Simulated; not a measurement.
input.yaml

```yaml
crystal:
  lattice:
    - [3.3193628924, 0.0, 0.0]
    - [-1.6596814462, 2.8746525892, 0.0]
    - [0.0, 0.0, 5.1842605006]
  atoms:
    - { symbol: Sc, position: [0.3333333333, 0.6666666667, 0.25] }
    - { symbol: Sc, position: [0.6666666667, 0.3333333333, 0.75] }
hamiltonian:
  xc: pbe
  pseudopotentials:
    kind: paw
    paw:
      Sc: "pseudopotentials/Sc.paw"
basis:
  ecutwfc: 420
  fft_grid_basis: typed
kpoints:
  mp_grid: { grid: [18, 18, 10], shift: [0, 0, 0] }
magnetization:
  spin_polarized: false
scf:
  occupations: { method: fermi_dirac, width: 0.1 }
```

and its output:

```
Engine: dft, x86_64-unknown-linux-gnu
Pseudopotentials: kind: paw
Pseudopotential: Sc, paw, valence charge 11, recommended cutoff 420 eV (normal) 
Functional definition: PBE
  parameter kappa = 0.804
  parameter beta = 0.06672455060314922
  exchange = pbe_x(kappa = kappa, mu = beta*pi^2/3)
  correlation = pbe_c(beta = beta)
Crystal: 2 atoms, lattice volume = 49.468 Å³
Basis set: ecut = 420 eV, 977 PW (Γ)
Bands: 15, of which v1, the nominal top of the filled ones, is band 11 counted from 1 (10 counted from 0)
Symmetry: 24 space group operations
Space group: P63/mmc (ITA 194), of the structure as read, at distance tolerance 3.7e-5 Å
k-points: 222 of 3240
Non-local potential: Sc, projectors of the file, l = 0: 3, l = 1: 2, l = 2: 3, l = 3: 1
PAW form: soft (Blöchl's): semilocal exchange-correlation on the pseudo side does not see the compensation charge
PAW one-centre angular grid: Sc, 590 points (default); XC on 64 Gauss nodes
Initial density: superposition of atomic densities (neutral atoms: chi_scale 0, normalization atom), corrected by the library's trained network
Initial wavefunctions: pseudopotential atomic-orbital guess
Functional: x = pbe(κ = 0.804, μ = 0.2195149727645171), c = pbe(β = 0.06672455060314922)
SCF iter   1: F=—  HF=-4271.684030 eV  |F-HF|=—  |Δ(HF+E_count)|=         —  Δρ=1.83e-3  dr2=1.56e-3  ethr=1.77e-3  ⟨swp⟩=3.1  Hψ=13657  notcnv=0
SCF iter   2: F=—  HF=-4271.683388 eV  |F-HF|=—  |Δ(HF+E_count)|=   6.43e-4  Δρ=1.14e-3  dr2=6.85e-4  ethr=7.09e-6  ⟨swp⟩=1.2  Hψ=5375  notcnv=0
SCF iter   3: F=—  HF=-4271.683435 eV  |F-HF|=—  |Δ(HF+E_count)|=   4.75e-5  Δρ=1.22e-4  dr2=6.02e-6  ethr=3.11e-6  ⟨swp⟩=2.0  Hψ=3999  notcnv=0
SCF iter   4: F=—  HF=-4271.683434 eV  |F-HF|=—  |Δ(HF+E_count)|=   7.92e-7  Δρ=2.70e-5  dr2=2.62e-7  ethr=2.74e-8  ⟨swp⟩=2.1  Hψ=5733  notcnv=0
iter 5 did not close the SCF: its close was put off for the readings that it lacked (scf_convergence_deferred on its scf_iter line)
SCF iter   5: F=-4271.683434 eV  HF=-4271.683434 eV  |F-HF|=4.11e-9  |Δ(HF+E_count)|=   1.18e-8  Δρ=5.18e-6  dr2=5.26e-9  ethr=1.19e-9  ⟨swp⟩=2.2  Hψ=5604  notcnv=0
SCF iter   6: F=-4271.683434 eV  HF=-4271.683434 eV  |F-HF|=5.09e-11  |Δ(HF+E_count)|=   4.65e-9  Δρ=8.11e-7  dr2=2.06e-10  ethr=2.39e-11  ⟨swp⟩=1.0  Hψ=10051  notcnv=0
SCF 1 converged in 6 iterations: F = -4271.683434 eV  dr2 = 2.06e-10
SCF converged after 6 iterations
Free energy (F): -4271.683434 eV
Harris-Foulkes:  -4271.683434 eV  (|F-HF|=5.09e-11)
Internal energy: -4271.557962 eV  (E = F + TS)
E sigma→0 (E₀):  -4271.620698 eV
Entropy (-TS):   -0.125472 eV (-62.736 meV/atom)
Fermi energy:    9.216046 eV
--- Per-component energies (eV) ---
  E_band       = -338.435511
  E_kinetic    = 520.490247
  E_local      = -1689.859195  (includes V_loc(G=0)·N_el)
  E_nonlocal   = 166.421693
  E_hartree    = 576.979821
  E_xc         = -208.018470
  E_vxc        = -257.432352  (∫ρ·V_xc dr)
  E_paw        = -1910.924049  (= ΣΔE_a)
  E_vpaw       = -232.015036  (= ΣTr[D̂ρ^β])
  E_aug_tail   = 0.000020  (compensation charges beyond the density's cutoff)
  E_ewald      = -1726.648030
  E_smearing   = -0.125472  (= −TS)
  E_closure    = 0.000000  (closes the sum)
  Σ components = -4271.683434   (vs F -4271.683434, Δ=0.00e0)
```

Cost: the run behind this (2 atoms in its input) needed 8.8 s (wall time) on one thread (processor not recorded). The program was a development build.
